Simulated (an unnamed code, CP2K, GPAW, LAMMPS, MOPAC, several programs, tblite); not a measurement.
## What each method gives for CdHgS2 (ordering on zincblende)

CdHgS2, ordered on the zincblende lattice (R3m) with 4 atoms a cell, relaxed with r2SCAN in the unnamed code, was computed with several methods. Space group R3m (No. 160), trigonal; a = 4.179 Å, c = 20.408 Å in the conventional setting, 25.72 Å³ an atom. Cd is surrounded by 4 S at 2.55 Å; Hg is surrounded by 4 S at 2.57 Å; S is surrounded by 3 Cd at 2.55 Å and 1 Hg at 2.57 Å; S is surrounded by 1 Cd at 2.55 Å and 3 Hg at 2.57 Å. The structure was generated, not taken from experiment, and needn't be the ground state; spin polarisation is off.

```
Cd Hg S
1.0
     2.08930    1.20626    6.80258
    -2.08930    1.20626    6.80258
     0.00000   -2.41252    6.80258
Cd Hg S
1 1 2
Direct
  0.00065 0.00065 0.00065
  0.49969 0.49969 0.49969
  0.37392 0.37392 0.37392
  0.87574 0.87574 0.87574
```

Gaps and times are for a single point on this cell; volume and bulk modulus come from each method's own relaxation or energy curve at fixed shape, which is too stiff where a cell has free coordinates or axes. Times are rough, from shared hosts (Arm Neoverse V2), and each method has its own mesh and cell size. A dagger marks a closed or tiny gap in a crystal that DFT finds insulating: a failure of the method or a wrong SCF state. A double dagger marks a value from a curve with shape and coordinates held. PM6 (MOPAC), PM7 (MOPAC), GFN1-xTB (tblite), GFN2-xTB (tblite) treat a cluster of cells at its zone centre, which samples few k points: where these miss a band edge, the gap comes out too large for that reason alone. Gaps from k meshes are read at a limited set of points (mesh, symmetry points, PBE's band edges), so each method's own least gap may be somewhat smaller. Force fields have no electrons; where one was fitted to this phase, its volume and modulus reflect the fit. xTB and the PM methods were fitted mostly to molecules, and can miss a solid's gap by electronvolts. Minimal bases can be far off for gaps. d marks a direct gap, i an indirect one (no mark: not told apart), a dash a value that wasn't computed or didn't pass its checks.

```tsv
method	kind	gap (eV)	own volume (Å³/atom)	bulk modulus (GPa)	atoms computed	processor time
CdTeZnSeHgS0.sw (LAMMPS)	force field	–	24.98	65‡	4	–
light PBE (260 eV and a coarse mesh)	light plane-wave	0.20 d	–	–	4	2.6 s
GFN1-xTB (tblite)	tight binding	0.00†	25.53‡	48‡	108	–
GFN2-xTB (tblite)	tight binding	0.00†	–	–	108	–
PBE/single zeta (GPAW)	small basis	0.18 d	–	–	4	–
PBE	semilocal	0.18 d	26.44	52‡	4	17 s
PBE/SZV (CP2K)	small basis	0.00†	25.95‡	73‡	4	–
PM7 (MOPAC)	semi-empirical	5.74	24.28‡	104‡	108	–
PM6 (MOPAC)	semi-empirical	2.56	–	–	108	–
PBE/DZVP (CP2K)	small basis	0.17 d	26.88‡	51‡	4	–
r2SCAN	semilocal	0.51 d	25.72	60‡	4	49 s
```

Against r2SCAN (0.51 eV) and with closed or daggered gaps left aside, the nearest gap at the points sampled is that of light PBE (260 eV and a coarse mesh) (-0.31 eV) and the farthest that of PM7 (MOPAC) (+5.23 eV). r2SCAN is only a yardstick of convenience: semilocal gaps usually lie below measured ones, which GLLB-SC and hybrids aim to mend.

Volumes against r2SCAN's: CdTeZnSeHgS0.sw (LAMMPS) -2.8 %, PBE +2.8 %.

Runs without a result: GLLB-SC (GPAW) (single point, out of time).

Spin-orbit coupling is left out; in compounds of Pb, Bi, Tl or Hg it can lower a gap by up to about 1 eV, split its edges or invert the bands.
